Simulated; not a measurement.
Theory: DFT PBE, scalar-relativistic, plane waves, PAW. All cells share a 420 eV cutoff and Γ-centred k meshes spaced at most about 0.3 Å⁻¹ (about 0.25 or finer for metals, 2π included). No spin polarisation.

Temperature and zero-point effects are left out.

Two relaxed structures of ScBiTe3S:

A. Space group P-6m2 (No. 187), hexagonal, a = 6.138 Å, c = 5.501 Å. Sc has 3 Bi at 3.54 Å and 3 S at 3.54 Å; around Bi lie 6 Te at 3.29 Å, 3 Sc at 3.54 Å and 3 S at 3.54 Å; Te is surrounded by 4 Te at 3.02–3.11 Å, 2 S at 3.26 Å and 2 Bi at 3.29 Å; S is surrounded by 6 Te at 3.26 Å, 3 Bi at 3.54 Å and 3 Sc at 3.54 Å.

B. Space group P-6m2 (No. 187), hexagonal, a = 6.096 Å, c = 5.144 Å. Sc is surrounded by 6 Te at 3.12 Å, 3 Bi at 3.52 Å and 3 S at 3.52 Å; Bi is surrounded by 3 Sc at 3.52 Å, 3 S at 3.52 Å and 12 Te at 3.99 Å; Te is surrounded by 4 Te at 3.05 Å, 2 Sc at 3.12 Å, 2 S at 3.12 Å and 4 Bi at 3.99 Å; around S lie 6 Te at 3.12 Å, 3 Sc at 3.52 Å and 3 Bi at 3.52 Å.

Question: Which placement of the atoms is lower in energy, and by how much?

Answer: B is lower, by 292 meV/atom. The two share one framework of sites and differ in which element sits where. A has space group P-6m2 (No. 187), 29.9 Å³/atom and no gap on its mesh; B has space group P-6m2 (No. 187), 27.6 Å³/atom and no gap. The shortest distance is 3.02 Å (Te–Te) in A and 3.05 Å (Te–Te) in B. A holds Te–Te nets (shortest 3.02 Å); in B the shortest Te–Te distance is 3.05 Å, near bonding range too. The denser one is the lower, and pressure would at first widen the difference. Even the lower one lies +0.10 eV/atom against the reference forms of the elements (uncorrected), so neither is stable at this level. Both come from invented guesses. The lowest form computed isn't among them: it has space group P4/mmm (No. 123), 32.7 Å³/atom and lies 76 meV/atom below the best shown.

These runs have no spin–orbit coupling, which can matter for Bi and Te.
